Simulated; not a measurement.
MgBr2, CdI2 type, relaxed with r2SCAN+rVV10, was run under altered settings. All numbers are computed, without spin polarisation but where a row says otherwise.

```
Mg Br
1.0
     3.82742    0.00000    0.00000
    -1.91371    3.31464    0.00000
     0.00000    0.00000    6.26934
Mg Br
1 2
Direct
  0.00000 0.00000 0.00000
  0.33333 0.66667 0.23923
  0.66667 0.33333 0.76077
```

The base run's other keys:
```yaml
kpoints:
  mp_grid: { grid: [6, 6, 2] }
hamiltonian:
  xc: hse06
scf:
  occupations: { method: fixed }
  n_extra_bands: 4
```

It takes 14 iterations with 1545 plane waves at 420 eV and 14 k points, and leaves a mean stress of +0.74 GPa. The gap over this mesh is 5.586 eV. It ran on 4 threads of Arm Neoverse N1, with other jobs on the host.

Outcomes, with energy and stress as changes against the base:
```
                                     setting    outcome  ΔF (meV/atom)  Δ mean stress (GPa)  gap on the mesh (eV)  iterations  wall time
    PBE hybrid, exx coeff 0.1, omega 0.3 1/Å  converged              –                 +0.6                 4.758          11       15 s
   PBE hybrid, exx coeff 0.15, omega 0.1 1/Å  converged              –                 +0.4                 5.289          12       15 s
PBE hybrid, exx coeff 0.35, omega 0.2078 1/Å  converged              –                 -0.4                 6.092          15       18 s
PBE hybrid, exx coeff 0.75, omega 0.2078 1/Å  converged              –                 -1.8                 8.191          22       22 s
                   scf.exx.q_mesh: [5, 5, 5]    refused              –                    –                     –           –     0.63 s
          kpoints.mp_grid.shift: [0, 0, 0.5]  converged           -0.3                  0.0                 6.382          14       16 s
```
A dash marks a value that wasn't obtained or can't be compared. Stress is positive in compression. The base took 16 s. The base's mesh is coarse for a hybrid, so its own values aren't converged.

- PBE hybrid, exx coeff 0.1, omega 0.3 1/Å. That is 10 % exact exchange, screened with ω = 0.3 1/Å, against HSE06's 25 % screened at 0.208 1/Å. The mean stress moves by +0.6 GPa and the gap on the mesh by -0.828 eV (to 4.758). Totals of different functionals aren't comparable.
- PBE hybrid, exx coeff 0.35, omega 0.2078 1/Å. That is 35 % exact exchange, screened with ω = 0.2078 1/Å, against HSE06's 25 % screened at 0.208 1/Å. The mean stress moves by -0.4 GPa and the gap on the mesh by +0.506 eV (to 6.092). Totals of different functionals aren't comparable.
- PBE hybrid, exx coeff 0.75, omega 0.2078 1/Å. That is 75 % exact exchange, screened with ω = 0.2078 1/Å, against HSE06's 25 % screened at 0.208 1/Å. The mean stress moves by -1.8 GPa and the gap on the mesh by +2.604 eV (to 8.191). Totals of different functionals aren't comparable.
- scf.exx.q_mesh: [5, 5, 5]. The program doesn't start. Error: invalid value for `scf.exx.q_mesh`: must divide elementwise kpoints.mp_grid.grid
- kpoints.mp_grid.shift: [0, 0, 0.5]. The free energy moves by -0.3 meV an atom, the mean stress by 0.0 GPa and the gap on the mesh by +0.796 eV (to 6.382). The gap changes mostly because other points are sampled; a mesh that misses a band edge overestimates it.

Spin-orbit coupling is left out.

The program warns that its thresholds are loose for a hybrid's stress.

The meshes of the hybrids are coarse, so their gaps aren't converged to the digits shown.
